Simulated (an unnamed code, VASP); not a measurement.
# One calculation of CuO, two programs

The input INCAR:

```
SYSTEM = CuO
PREC = Accurate ; ENCUT = 520
EDIFF = 1E-7 ; ISMEAR = -1
SIGMA = 0.05 ; LREAL = .FALSE.
LASPH = .TRUE. ; NELM = 80
ALGO = Normal ; ISIF = 2
LWAVE = .FALSE. ; LCHARG = .FALSE.
GGA = PS ; NBANDS = 25
```

KPOINTS

```
Automatic mesh
0
G
  9 9 5
  0 0 0
```

File POSCAR:

```
CuO
1.0
    3.2659564870      0.0000000000      0.0000000000
   -1.6329782385      2.8284012808      0.0000000000
    0.0000000000      0.0000000000      5.3488826646
Cu O
2 2
Direct
    0.6666666667      0.3333333333      0.0000000000
    0.3333333333      0.6666666667      0.5000000000
    0.6666666667      0.3333333333      0.6252000000
    0.3333333333      0.6666666667      0.1252000000
```

input.yaml

```yaml
crystal:
  lattice:
    - [3.265956487, 0.0, 0.0]
    - [-1.6329782385, 2.8284012808, 0.0]
    - [0.0, 0.0, 5.3488826646]
  atoms:
    - { symbol: Cu, position: [0.6666666667, 0.3333333333, 0.0] }
    - { symbol: Cu, position: [0.3333333333, 0.6666666667, 0.5] }
    - { symbol: O, position: [0.6666666667, 0.3333333333, 0.6252] }
    - { symbol: O, position: [0.3333333333, 0.6666666667, 0.1252] }
hamiltonian:
  xc: pbesol
  pseudopotentials: { kind: paw }
kpoints:
  mp_grid: { grid: [9, 9, 5] }
scf:
  occupations: { method: fermi_dirac, width: 0.05 }
output:
  forces: true
  stress: true
  eigenvalues: true
```

Measurements of this composition are mostly on another form, of space group No. 15.

Alike in both runs: task single point; functional PBEsol; k mesh 9 × 9 × 5; occupations fermi-dirac, width 0.05 eV; no spin polarisation.

```csv
,VASP,unnamed code
version,VASP 6.6.1,unnamed code
potentials or method,"VASP PAW PBE potentials, release 64 (Cu, O)",unnamed-code PAW
plane-wave cutoff (eV),520,420
valence electrons in the cell,34,50
```

```tsv
	VASP	unnamed code	unnamed code less VASP
gap on the k mesh at the Fermi level (eV)	none	none	-
pressure (GPa)	-13.0	-13.4	-0.47
largest component of the traceless stress (GPa)	0.99	1.03	+0.036
rms of the force components (eV/Å)	0.045	0.046	+0.0010
```

Atom by atom the forces differ by 0.001 eV/Å (rms over components). A gap of «none» marks a metal or a gap that the smearing closes. The two sets of potentials don't hold the same shells in valence.

Caveats: the run has no spin polarisation; semilocal functionals often make such compounds metallic where correlation or magnetic order opens a gap, which also shifts bond lengths; the PAW data sets were made with another functional, which shifts forces and pressure a little (VASP); the pressure holds a Pulay correction of +0.7 GPa for the finite cutoff (unnamed code); the PAW data sets come from PBE, with cores solved anew for the run's functional, which leaves a small shift of forces and pressure (unnamed code).

Run times:

|  | VASP | unnamed code |
| --- | --- | --- |
| wall time | not given | 1.9 s |
| run on | 1 core | 2 threads |
| processor | Intel Xeon 6975P-C (Granite Rapids) | Arm Neoverse V2 |
| launch command | `mpirun -np 1 vasp_std > vasp.out` | `dft run input.yaml --threads 2 --pin off --max-ram 5632MiB --backend cpu --events-out ev --progress --plain --runs-dir out` |

Each time is that of a single run on a shared host, so it is rough. A run may also have computed things that aren't shown. The unnamed code was a development build. These times show the scale of the cost.
